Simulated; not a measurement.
Computed with DFT PBE, scalar-relativistic, plane waves, PAW. All cells share a 420 eV cutoff and Γ-centred k meshes spaced about 0.3 Å⁻¹ or finer (0.25 for metals, 2π included). No spin polarisation in the final relaxations.

These are static total energies at zero pressure. All come from trial cells, and lower structures may exist.

Question: Order these relaxed structures of ScIn2Sb3 by energy, lowest first, with the energy over the lowest of them.
A.

```xyz
6
Lattice="4.5563 0.0000 0.0000 -2.2782 3.9459 0.0000 0.0000 0.0000 11.1459" Properties=species:S:1:pos:R:3 pbc="T T T"
Sc    0.0000    0.0000    2.1386
In    0.0000    0.0000   10.0410
In    2.2782    1.3153    6.1692
Sb    0.0000    2.6306    0.2546
Sb    0.0000    0.0000    7.2208
Sb    2.2782    1.3153    3.3446
```

B.

```xyz
6
Lattice="4.2715 0.0000 0.0000 0.0000 4.2715 0.0000 0.0000 0.0000 8.9848" Properties=species:S:1:pos:R:3 pbc="T T T"
Sc    0.0000    0.0000    0.0000
In    0.0000    2.1357    5.7477
In    2.1357    0.0000    3.2371
Sb    0.0000    2.1357    2.5343
Sb    2.1357    0.0000    6.4505
Sb    2.1357    2.1357    0.0000
```

C.

```xyz
6
Lattice="2.0586 -8.9301 0.0000 2.0586 8.9301 0.0000 0.0000 0.0000 4.5842" Properties=species:S:1:pos:R:3 pbc="T T T"
Sc    0.0000    0.0000    0.0000
In    2.0586    5.7170    2.2921
In    2.0586   -5.7170    2.2921
Sb    2.0586    0.0000    2.2921
Sb    2.0586    2.2994    0.0000
Sb    2.0586   -2.2994    0.0000
```

D.

```xyz
6
Lattice="4.3156 0.0000 0.0000 0.0000 4.3156 0.0000 0.0000 0.0000 8.8360" Properties=species:S:1:pos:R:3 pbc="T T T"
Sc    0.0000    0.0000    3.0971
In    2.1578    0.0000    8.6853
In    0.0000    2.1578    8.6853
Sb    2.1578    0.0000    5.4032
Sb    0.0000    2.1578    5.4032
Sb    2.1578    2.1578    2.4333
```

Answer: A (0 meV/atom), C (27 meV/atom), B (38 meV/atom), D (51 meV/atom). Forms: A P3m1; C Cmmm; B P-4m2; D P4mm. Counting Sb atoms around In and Sc (those within 1.25 times the shortest such distance or 1.15 times the sum of covalent radii, 1.27 where that leaves under three; a plus sign parts nearer from farther groups): A has Sc 3+3, In 4; C has Sc 8, In 4+2; B has Sc 4+4, In 5; D has Sc 8, In 3. D holds Sb–Sb nets (shortest 3.05 Å) (bonds between like non-metal atoms; other contacts aren't counted).

For metals, differences of a few meV/atom aren't resolved. Spin–orbit coupling, which can matter for Sb, is left out. With atoms moved at random, P3m1 came back. Without a clear test, and held by symmetry: Cmmm, P-4m2 and P4mm. Some types were kept out of the candidates beforehand, so the set may lack a known form.

Run times: 8 of the runs behind this (PBE cell relaxation; inputs of 6 atoms) needed 21 s to 3.1 min of wall time each (median 67 s), on one thread of AMD EPYC 9R45 (Zen 5). Launch command: `dft run input.yaml --threads 1 --pin off --max-ram 2560MiB --backend cpu --events-out ev --progress --plain --runs-dir out`. The hosts were shared with other jobs. The program was a development build.
